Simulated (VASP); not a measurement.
**HfSi: density of states with PBEsol**

Crystal: HfSi.

```xyz
2
Lattice="-0.0020 2.5495 2.5511 2.5497 -0.0012 2.5503 2.5502 2.5492 -0.0017" Properties=species:S:1:pos:R:3 pbc="T T T"
Hf    5.0004    5.0075    5.0643
Si    2.6744    2.7139    2.6021
```

The cell was built by a generator and needn't be a form met in nature.

* Program: VASP 6.6.1
* Task: density of states
* Functional: PBEsol
* Potentials or basis: VASP PAW PBE potentials, release 64 (Hf_pv, Si)
* Cutoff: 520 eV
* k mesh: 6 × 6 × 6, shifted
* Occupations: fermi-dirac, width 0.1 eV
* Spin: no spin polarisation
* Dipole correction: no
* k mesh for the DOS: 9 × 9 × 9
* Occupations for the DOS: tetrahedron
* Further INCAR settings: ALGO = Normal; EDIFF = 1e-06; NBANDS = 14

The valence electrons inside the program's atomic spheres are Hf 8.80; Si 1.91.

Levels at points of the mesh, in eV from the Fermi level:
| k point | band 5 | band 6 | band 7 | band 8 | band 9 | band 10 |
| --- | --- | --- | --- | --- | --- | --- |
| (0.00, 0.00, 0.00) | -0.74 | -0.52 | -0.28 | 0.26 | 0.83 | 3.69 |

States per cell in windows of 1 eV (zero at the Fermi level; states under -8 eV left out):
| from (eV) | total | Hf1_d | Si2_p | Hf1_p | Si2_s | Hf1_s | Si2_d |
| --- | --- | --- | --- | --- | --- | --- | --- |
| -8.0 | 1.12 | 0.13 | 0.01 | 0.11 | 0.45 | 0.04 | 0.00 |
| -7.0 | 0.00 | 0.00 | 0.00 | 0.00 | 0.00 | 0.00 | 0.00 |
| -6.0 | 0.17 | 0.02 | 0.03 | 0.01 | 0.01 | 0.02 | 0.00 |
| -5.0 | 0.84 | 0.15 | 0.13 | 0.05 | 0.03 | 0.08 | 0.00 |
| -4.0 | 1.20 | 0.25 | 0.20 | 0.15 | 0.03 | 0.04 | 0.00 |
| -3.0 | 1.63 | 0.55 | 0.27 | 0.13 | 0.01 | 0.01 | 0.00 |
| -2.0 | 1.66 | 0.62 | 0.33 | 0.09 | 0.01 | 0.02 | 0.00 |
| -1.0 | 0.49 | 0.17 | 0.10 | 0.04 | 0.00 | 0.01 | 0.00 |
| 0.0 | 0.81 | 0.35 | 0.08 | 0.06 | 0.00 | 0.02 | 0.00 |
| 1.0 | 1.21 | 0.60 | 0.09 | 0.05 | 0.01 | 0.05 | 0.00 |
| 2.0 | 1.07 | 0.62 | 0.05 | 0.04 | 0.01 | 0.04 | 0.00 |
| 3.0 | 2.28 | 1.28 | 0.13 | 0.09 | 0.03 | 0.13 | 0.00 |
| 4.0 | 0.94 | 0.54 | 0.06 | 0.05 | 0.01 | 0.06 | 0.00 |
| 5.0 | 1.38 | 0.60 | 0.14 | 0.21 | 0.02 | 0.03 | 0.00 |
| 6.0 | 1.38 | 0.48 | 0.11 | 0.28 | 0.05 | 0.03 | 0.00 |
| 7.0 | 0.97 | 0.26 | 0.07 | 0.24 | 0.05 | 0.01 | 0.00 |

Wall time 80 s on 1 thread of Intel(R) Xeon(R) Platinum 8488C (Sapphire Rapids), with other jobs on the host, peak memory 0.29 GiB.

 Spin-orbit coupling is left out, which matters for the levels of Hf.
